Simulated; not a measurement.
YN built on the NiAs prototype, relaxed with r2SCAN: 7 runs, each a construction of maximally localised Wannier functions. It is hexagonal, P6_3/mmc (No. 194); a = 3.402 Å, c = 5.972 Å in the conventional setting, 14.97 Å³ an atom. Y is surrounded by 6 N at 2.47 Å; N is surrounded by 6 Y at 2.47 Å. No spin polarisation. The prototype was imposed, so other structures may be more stable.

```
Y N
1.0
     3.40230    0.00000    0.00000
    -1.70115    2.94648    0.00000
     0.00000    0.00000    5.97160
Y N
2 2
Direct
  0.00000 0.00000 0.00000
  0.00000 0.00000 0.50000
  0.33333 0.66667 0.25000
  0.66667 0.33333 0.75000
```

Windows count from the top of the filled bands; a dash means that no such window was set (without an outer window there is no disentanglement).

```json
{"functional": "PBE", "SCF mesh": "6×6×4", "trial orbitals": "N s, N p", "functions": "8", "mesh": "6×6×4", "window (eV)": "–", "frozen (eV)": "–", "Ω total (Å²)": "13.00", "Ω invariant (Å²)": "11.44", "largest spread (Å²)": "1.63", "least projectability": "0.77", "interpolation miss of the model's filled bands (eV, to the nearest computed level)": "0.092"}
{"functional": "PBE", "SCF mesh": "6×6×4", "trial orbitals": "N s, N p", "functions": "8", "mesh": "6×6×2", "window (eV)": "–", "frozen (eV)": "–", "Ω total (Å²)": "12.46", "Ω invariant (Å²)": "10.92", "largest spread (Å²)": "1.57", "least projectability": "0.77", "interpolation miss of the model's filled bands (eV, to the nearest computed level)": "0.246"}
{"functional": "PBE", "SCF mesh": "6×6×4", "trial orbitals": "N p", "functions": "6", "mesh": "6×6×4", "window (eV)": "–", "frozen (eV)": "–", "Ω total (Å²)": "12.37", "Ω invariant (Å²)": "12.16", "largest spread (Å²)": "2.06", "least projectability": "0.77", "interpolation miss of the model's filled bands (eV, to the nearest computed level)": "0.092"}
{"functional": "r2SCAN", "SCF mesh": "6×6×4", "trial orbitals": "N s, N p", "functions": "8", "mesh": "6×6×4", "window (eV)": "–", "frozen (eV)": "–", "Ω total (Å²)": "12.46", "Ω invariant (Å²)": "10.94", "largest spread (Å²)": "1.56", "least projectability": "0.79", "interpolation miss of the model's filled bands (eV, to the nearest computed level)": "0.078"}
{"functional": "HSE06", "SCF mesh": "6×6×4", "trial orbitals": "N s, N p", "functions": "8", "mesh": "6×6×4", "window (eV)": "–", "frozen (eV)": "–", "Ω total (Å²)": "12.20", "Ω invariant (Å²)": "10.69", "largest spread (Å²)": "1.53", "least projectability": "0.81", "interpolation miss of the model's filled bands (eV, to the nearest computed level)": "–"}
{"functional": "HSE06", "SCF mesh": "6×6×4", "trial orbitals": "N p", "functions": "6", "mesh": "6×6×4", "window (eV)": "–", "frozen (eV)": "–", "Ω total (Å²)": "11.53", "Ω invariant (Å²)": "11.38", "largest spread (Å²)": "1.93", "least projectability": "0.80", "interpolation miss of the model's filled bands (eV, to the nearest computed level)": "–"}
```

Problem. Estimate from these rows what the further settings give.
```
functional  SCF mesh  trial orbitals  functions     mesh  window (eV)  frozen (eV)
       PBE     6×6×4        N s, N p          8  12×12×4            –            –
```

Solution.
```json
{"functional": "PBE", "SCF mesh": "6×6×4", "trial orbitals": "N s, N p", "functions": "8", "mesh": "12×12×4", "window (eV)": "–", "frozen (eV)": "–", "Ω total (Å²)": "13.73", "Ω invariant (Å²)": "12.17", "largest spread (Å²)": "1.73", "least projectability": "0.77", "interpolation miss of the model's filled bands (eV, to the nearest computed level)": "0.073"}
```

A dash in the last column means that the miss wasn't evaluated.

For N s, N p with PBE the spread goes 12.46 Å² (6×6×2), 13.00 Å² (6×6×4), 13.73 Å² (12×12×4).

The runs are scalar-relativistic, without spin-orbit coupling.

Run times: 7 timed runs behind this (inputs of 4 atoms) took 1.3 to 94 s of wall time each (median 3.1 s), on 4 threads of Arm Neoverse V2. Launch command: `dft run input.yaml --threads 4 --pin off --max-ram 3686MiB --backend cpu --events-out ev --progress --plain --runs-dir out`. The hosts were shared with other jobs. The program was a development build.
